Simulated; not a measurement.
A trial cell of Nb2PdSe4, before relaxation:

```xyz
14
Lattice="13.9800 0.0000 0.0000 0.0000 3.5500 0.0000 0.0000 0.0000 6.1500" Properties=species:S:1:pos:R:3 pbc="T T T"
Nb    3.4950    0.0000    0.0000
Nb    3.4950    1.7750    3.0750
Nb   10.4850    0.0000    0.0000
Nb   10.4850    1.7750    3.0750
Pd    6.9900    0.0000    0.0000
Pd    0.0000    0.0000    0.0000
Se    1.8174    0.0000    2.0498
Se    5.1726    0.0000    2.0498
Se    5.1726    1.7750    5.1248
Se    1.8174    1.7750    5.1248
Se    8.8074    0.0000    4.1002
Se   12.1626    0.0000    4.1002
Se    8.8074    1.7750    1.0252
Se   12.1626    1.7750    1.0252
```

Computed with an electronic-structure code, DFT PBE, scalar-relativistic, plane waves, PAW. Cutoff 420 eV, Gaussian smearing, Γ-centred meshes. Cell and atoms relax first on a coarse mesh, the cell is then made exact in the group found at 0.06 to 0.08 Å, and last on a converged mesh; the steps can't lower the symmetry of their start. No spin polarisation.

A guess keeps its type if space group and coordination stay and the shape of the cell changes little (axis ratios within about 15 %, angles within 6°); the volume may change.

**Question.** Will the relaxed cell still be of the starting type?

**Answer.** It keeps its type. The symmetry stays Pmma (No. 51). The volume per atom shrinks by 7.2 %, from 21.8 to 20.2 Å³. The shortest distance goes from 2.65 Å (Nb–Se) to 2.61 Å (Nb–Se). Counting neighbours within 15 % of an atom's shortest distance, the start has Nb 6, Pd 6, Se 4/5 and the end Nb 6, Pd 6, Se 4/5.

Energies over the elements count from the elements' standard structures at the same level, with no fitted energy shifts.

**Question.** At what energy does it end?

**Answer.** −0.74 eV/atom. It lies below the elements, which doesn't yet make it stable against other compounds or structures.

The last run used a 4×10×6 mesh (in the run's order of axes) for its 14-atom cell and Gaussian smearing of 0.10 eV. The reference form of Se is held partly by dispersion forces, which this level lacks. A later test with randomly moved atoms came back to the same energy, though modes that don't fit the test's cell weren't probed.

In counts of neighbours, a slash parts the counts of unlike sites.

Wall time of the runs with 14 atoms in the input, where recorded: PBE cell relaxation, 37 s; PBE single point, 1.8 min. They ran on one thread of Intel Xeon 6975P-C (Granite Rapids). Launch command: `dft run input.yaml --threads 1 --pin off --max-ram 2560MiB --backend cpu --events-out ev --progress --plain --runs-dir out`. The times give a sense of scale, and aren't a controlled comparison. The hosts were shared, and the program was a development build.
